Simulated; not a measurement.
The base level is DFT PBE, scalar-relativistic, plane waves, PAW. All cells share a 420 eV cutoff and Γ-centred k meshes spaced about 0.3 Å⁻¹ or finer (0.25 for metals, 2π included). No spin polarisation.

Structures of InP, relaxed with PBE:

A.

```
In P
1.0
     3.88394    0.00000    0.00000
    -1.94197    3.36359    0.00000
     0.00000    0.00000    6.61556
In P
2 2
Direct
  0.00000 0.00000 0.00000
  0.00000 0.00000 0.50000
  0.33333 0.66667 0.75000
  0.66667 0.33333 0.25000
```

B.

```
In P
1.0
     0.00000    2.77017    2.77017
     2.77017    0.00000    2.77017
     2.77017    2.77017    0.00000
In P
1 1
Direct
  0.00000 0.00000 0.00000
  0.50000 0.50000 0.50000
```

C.

```
In P
1.0
     3.21459    0.00000    0.00000
     0.00000    6.33438    0.00000
    -1.57016    0.00000    5.29479
In P
2 2
Cartesian
  -0.7851 2.7505 2.6474
  0.0000 4.3524 0.0000
  1.6249 0.0968 3.3892
  0.0195 0.0968 1.9056
```

With PBE the energies per atom relative to A are: B −57 meV, C +12 meV.

Question: Does r2SCAN, as single points on these cells at 500 eV, keep the order?

Answer: The order stays B < A < C.

| cell | group | coarse PBE screen (meV/atom, to 10) | PBE, fine mesh (meV/atom) | r2SCAN at the PBE cell (meV/atom) | r2SCAN pressure (GPa) | gap PBE (eV) | gap r2SCAN (eV) |
| --- | --- | --- | --- | --- | --- | --- | --- |
| A | P6_3/mmc | 0 | 0 | 0 | -2.0 | 0.00 | 0.00 |
| B | Fm-3m | -70 | -57 | -63 | -1.9 | 0.00 | 0.00 |
| C | P2 | 10 | 12 | 88 | -1.5 | 0.00 | 0.00 |

Energies count from A, gaps are read on the mesh, and pressure is positive in compression.

For metals, differences of a few meV/atom aren't resolved. With atoms moved at random, C (by 76 meV/atom) fell into a lower structure and A came back. B had no clear such test and can be a saddle point.

Wall times with 2 to 4 atoms in the input, where recorded: r2SCAN single point (3 runs), 7.8 s to 1.9 min each; PBE cell relaxation (3 runs), 16 s to 6.4 min each. They ran on one thread of Arm Neoverse V1. Launch command: `dft run input.yaml --threads 1 --pin off --max-ram 2560MiB --backend cpu --events-out ev --progress --plain --runs-dir out`. Each time covers all that its run computed. The hosts were shared, so the times are rough. The program was a development build.
